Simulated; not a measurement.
Computed with DFT PBE, scalar-relativistic, plane waves, PAW. Settings: cutoff 420 eV, Γ-centred meshes spaced at most about 0.3 Å⁻¹, and about 0.25 Å⁻¹ or finer for metals (2π included), Gaussian smearing. No spin polarisation.

Each guess is relaxed in cell and atoms at zero pressure, on a coarse mesh first where it starts far from rest and then on a converged one. The steps can't lower the symmetry of the start, but it can rise. Energies are static (0 K, no zero-point motion).

Two unrelaxed guesses for MgTeSe3:

A.

```yaml
crystal:
  lattice:
    - [4.83410, 0.00000, 0.00000]
    - [0.00000, 4.83410, 0.00000]
    - [0.00000, 0.00000, 4.83410]
  atoms:
    - { symbol: Mg, position: [0.00000, 0.00000, 0.00000] }
    - { symbol: Te, position: [0.50000, 0.50000, 0.50000] }
    - { symbol: Se, position: [0.50000, 0.50000, 0.00000] }
    - { symbol: Se, position: [0.50000, 0.00000, 0.50000] }
    - { symbol: Se, position: [0.00000, 0.50000, 0.50000] }
```

B.

```yaml
crystal:
  lattice:
    - [4.88047, 0.00000, 0.00000]
    - [-2.44024, 4.22661, 0.00000]
    - [0.00000, 0.00000, 6.09846]
  atoms:
    - { symbol: Mg, position: [0.33333, 0.66667, 0.00000] }
    - { symbol: Te, position: [0.00000, 0.00000, 0.50000] }
    - { symbol: Se, position: [0.66667, 0.33333, 0.74495] }
    - { symbol: Se, position: [0.66667, 0.33333, 0.25505] }
    - { symbol: Se, position: [0.33333, 0.66667, 0.50000] }
```

Question: Where do they end, and which end is lower?

Answer: B ends lower, by 0.33 eV/atom. A: Pm-3m at 22.6 Å³/atom → Pm-3m (cubic perovskite type) at 30.4 Å³/atom; B: P-6m2 at 25.2 Å³/atom → P-6m2 at 32.7 Å³/atom. Counting Se atoms around Mg and Te (those within 1.25 times the shortest such distance or 1.15 times the sum of covalent radii, 1.27 where that leaves under three; the shortest distance is added where it exceeds 1.18 times the sum of covalent radii), the end of A has Mg 12 from 3.8 Å, Te 6 and the end of B has Mg 6, Te 3. The end of B holds Se–Se pairs (shortest 2.48 Å); in the end of A the shortest Se–Se distance is 3.77 Å. End of A. Conventional cell: a = 5.335 Å. Around Mg lie 12 Se at 3.77 Å (long against covalent radii, as for large ions); Te is surrounded by 6 Se at 2.67 Å; around Se lie 2 Te at 2.67 Å, 4 Mg at 3.77 Å and 8 Se at 3.77 Å. End of B. Conventional cell: a = 4.545 Å, c = 9.135 Å. Mg is surrounded by 6 Se at 2.90 Å; Te is surrounded by 3 Se at 2.62 Å; around Se on a site of symmetry 3m lie 1 Se at 2.48 Å and 3 Mg at 2.90 Å; 1 more site not described.

Ends held by symmetry can be saddle points. Neither end is the lowest form computed: that has space group P4mm (No. 99) and lies 155 meV/atom below the better end. No dispersion correction is applied, so the spacing and binding between layers, chains or molecules are poorly described (P-6m2), and this can change margins and order among such cells. These runs have no spin–orbit coupling, which can matter for Te. Some types were kept out of the candidates beforehand, so the set may lack a known form.
